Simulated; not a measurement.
V2O5: from a guess to a relaxed structure

The calculation used DFT PBE, scalar-relativistic, plane waves, PAW. Cutoff 420 eV, Gaussian smearing, Γ-centred meshes. Cell and atoms relax first on a coarse mesh and then on a converged one. In between, the cell is made exact in the group found at 0.06 Å. The steps can't lower the symmetry of their start, moments included. Collinear spin, starting moments -2 2 0 0 0 0 0 μB in the order of the atoms; they died out on the coarse mesh, so the last step has no spin.

A trial structure of V2O5 was built thus: 5-connected net, bridging atoms on its edges, bridges bent (P6mm, No. 183). The dimensions are guesses.

```
CELL_PARAMETERS angstrom
6.99268 0.00000 0.00000
-3.49634 6.05583 0.00000
0.00000 0.00000 4.20809
ATOMIC_POSITIONS crystal
V 0.33333 0.66667 0.50000
V 0.66667 0.33333 0.50000
O 0.33333 0.66667 0.91683
O 0.00000 0.50000 0.50329
O 0.50000 0.50000 0.50329
O 0.50000 0.00000 0.50329
O 0.66667 0.33333 0.91683
```

Energies over the elements count from the elements' standard structures at the same level (O₂ as a molecule), with no fitted energy shifts.

Problem. Describe the relaxed structure.

Solution. The symmetry stays P6mm (No. 183). The volume per atom shrinks by 17.9 %, from 25.5 to 20.9 Å³. The shortest distance goes from 1.75 Å (V–O) to 1.59 Å (V–O). The ratio c/a of the conventional cell changes by a factor of 1.37. The energy falls by about 0.78 eV/atom (the start's value is from the coarse mesh). Conventional cell: a = 5.900 Å, c = 4.856 Å. Around V lie 1 O at 1.59 Å and 3 O at 1.78 Å; around O on a site of symmetry 3m lies 1 V at 1.59 Å; around O on a site of symmetry 2mm lie 2 V at 1.78 Å.

```cif
data_structure
_symmetry_space_group_name_H-M 'P6mm'
_symmetry_Int_Tables_number 183
_cell_length_a 5.9000
_cell_length_b 5.9000
_cell_length_c 4.8558
_cell_angle_alpha 90.000
_cell_angle_beta 90.000
_cell_angle_gamma 120.000
_cell_volume 146.38
loop_
_atom_site_label
_atom_site_type_symbol
_atom_site_symmetry_multiplicity
_atom_site_Wyckoff_symbol
_atom_site_fract_x
_atom_site_fract_y
_atom_site_fract_z
_atom_site_occupancy
V1 V 2 b 0.33333 0.66667 0.57389 1
O1 O 2 b 0.33333 0.66667 0.90075 1
O2 O 3 c 0.00000 0.50000 0.46475 1
```

Problem. How does it come out in energy, and is it a metal?

Solution. The formation energy is −2.320 eV/atom and the gap on the 6×6×6 mesh of the 7-atom cell is 2.79 eV.

It lies below the elements, which doesn't yet make it stable against other compounds or structures.

The last run used Gaussian smearing of 0.02 eV. No dispersion correction is applied, so the spacing and binding between layers, chains or molecules are poorly described. Kohn–Sham gaps at this level usually fall short of measured ones. No Hubbard U is applied to the 3d shell of V. Trial moments died out on the coarse mesh, so the last step has no spin; another magnetic start might hold. Symmetry constrained the relaxation, so the result can be a saddle point.

Wall times with 7 atoms in the input, where recorded: PBE single point, 31 s; PBE cell relaxation (2 runs), 3.2 to 4 min each. They ran on one thread of Arm Neoverse V1. Launch command: `dft run input.yaml --threads 1 --pin off --max-ram 2560MiB --backend cpu --events-out ev --progress --plain --runs-dir out`. Each time covers all that its run computed. The hosts were shared, so the times are rough. The program was a development build.
